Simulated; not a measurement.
# Convergence notes, G0W0 on AlGaN2 (ordering on wurtzite)

AlGaN2, ordered on the wurtzite lattice (P3m1) with 4 atoms a cell, relaxed with r2SCAN; one-shot G0W0 without spin-orbit coupling. No spin polarisation. The prototype was imposed, so other structures may be more stable.

```cif
data_structure
_symmetry_space_group_name_H-M 'P3m1'
_symmetry_Int_Tables_number 156
_cell_length_a 3.1434
_cell_length_b 3.1434
_cell_length_c 5.0930
_cell_angle_alpha 90.000
_cell_angle_beta 90.000
_cell_angle_gamma 120.000
_cell_volume 43.58
loop_
_atom_site_label
_atom_site_type_symbol
_atom_site_symmetry_multiplicity
_atom_site_Wyckoff_symbol
_atom_site_fract_x
_atom_site_fract_y
_atom_site_fract_z
_atom_site_occupancy
Al1 Al 1 b 0.33333 0.66667 0.99727 1
Ga1 Ga 1 c 0.66667 0.33333 0.49927 1
N1 N 1 b 0.33333 0.66667 0.36903 1
N2 N 1 c 0.66667 0.33333 0.88442 1
```

Gaps are read over the mesh points alone. G0W0 here is at a finite number of bands, screening cutoff and k mesh, not at the basis limit.
```json
{"start": "r2SCAN", "potentials": "PAW", "frequency model": "contour deformation", "mesh": "6×6×4", "empty bands": "70", "screening cutoff (eV)": "80", "Kohn-Sham gap (eV)": "3.39", "G0W0 gap (eV)": "4.45", "rough cost": "110 core-seconds"}
{"start": "r2SCAN", "potentials": "PAW", "frequency model": "contour deformation", "mesh": "6×6×4", "empty bands": "163", "screening cutoff (eV)": "140", "Kohn-Sham gap (eV)": "3.39", "G0W0 gap (eV)": "4.55", "rough cost": "7 core-minutes"}
{"start": "r2SCAN", "potentials": "PAW", "frequency model": "contour deformation", "mesh": "6×6×4", "empty bands": "301", "screening cutoff (eV)": "210", "Kohn-Sham gap (eV)": "3.39", "G0W0 gap (eV)": "4.56", "rough cost": "30 core-minutes"}
{"start": "HSE06", "potentials": "PAW", "frequency model": "contour deformation", "mesh": "6×6×4", "empty bands": "163", "screening cutoff (eV)": "140", "Kohn-Sham gap (eV)": "4.21", "G0W0 gap (eV)": "4.88", "rough cost": "8 core-minutes"}
{"start": "LDA", "potentials": "PAW", "frequency model": "contour deformation", "mesh": "6×6×4", "empty bands": "163", "screening cutoff (eV)": "140", "Kohn-Sham gap (eV)": "2.91", "G0W0 gap (eV)": "4.31", "rough cost": "6 core-minutes"}
{"start": "PBE", "potentials": "PAW", "frequency model": "contour deformation", "mesh": "6×6×4", "empty bands": "163", "screening cutoff (eV)": "140", "Kohn-Sham gap (eV)": "2.89", "G0W0 gap (eV)": "4.28", "rough cost": "6 core-minutes"}
{"start": "r2SCAN", "potentials": "PAW", "frequency model": "Godby-Needs pole", "mesh": "6×6×4", "empty bands": "163", "screening cutoff (eV)": "140", "Kohn-Sham gap (eV)": "3.39", "G0W0 gap (eV)": "4.52", "rough cost": "6 core-minutes"}
{"start": "r2SCAN", "potentials": "PAW", "frequency model": "contour deformation", "mesh": "9×9×4", "empty bands": "70", "screening cutoff (eV)": "80", "Kohn-Sham gap (eV)": "3.39", "G0W0 gap (eV)": "4.44", "rough cost": "7 core-minutes"}
{"start": "r2SCAN", "potentials": "norm-conserving", "frequency model": "contour deformation", "mesh": "6×6×4", "empty bands": "163", "screening cutoff (eV)": "140", "Kohn-Sham gap (eV)": "3.44", "G0W0 gap (eV)": "4.62", "rough cost": "13 core-minutes"}
```

The quasiparticle gap on this mesh is 4.56 eV (direct at Γ), against 3.39 eV from r2SCAN: +1.17 eV. Renormalisation factors Z lie between 0.77 and 0.84.

Raising bands and cutoff together moves the gap by +0.10 eV (80 to 140 eV), then +0.01 eV (140 to 210 eV); the last step is small, which bounds nothing strictly. Starting from HSE06 (4.21 eV against r2SCAN's 3.39 eV) gives 4.88 eV, +0.33 eV from G0W0@r2SCAN at the same screening cutoff. Starting from LDA (2.91 eV against r2SCAN's 3.39 eV) gives 4.31 eV, -0.24 eV from G0W0@r2SCAN at the same screening cutoff. Starting from PBE (2.89 eV against r2SCAN's 3.39 eV) gives 4.28 eV, -0.27 eV from G0W0@r2SCAN at the same screening cutoff. The Godby-Needs plasmon pole differs from contour deformation by -0.03 eV. A 9×9×4 mesh in place of 6×6×4 changes the opening over r2SCAN by -0.01 eV (the gap on the mesh by -0.01 eV). Norm-conserving potentials (wave cutoff 1252 eV against 500 eV) shift the quasiparticle gap by +0.07 eV and the r2SCAN gap by +0.05 eV. r2SCAN runs take a wave cutoff of 500 eV.

With a shallow d shell on the cation, G0W0 converges slowly in bands and cutoff, so these values are in doubt.

Hardware for the timed runs behind this: 2 threads of Arm Neoverse V2. The hosts were shared, and the program was a development build.
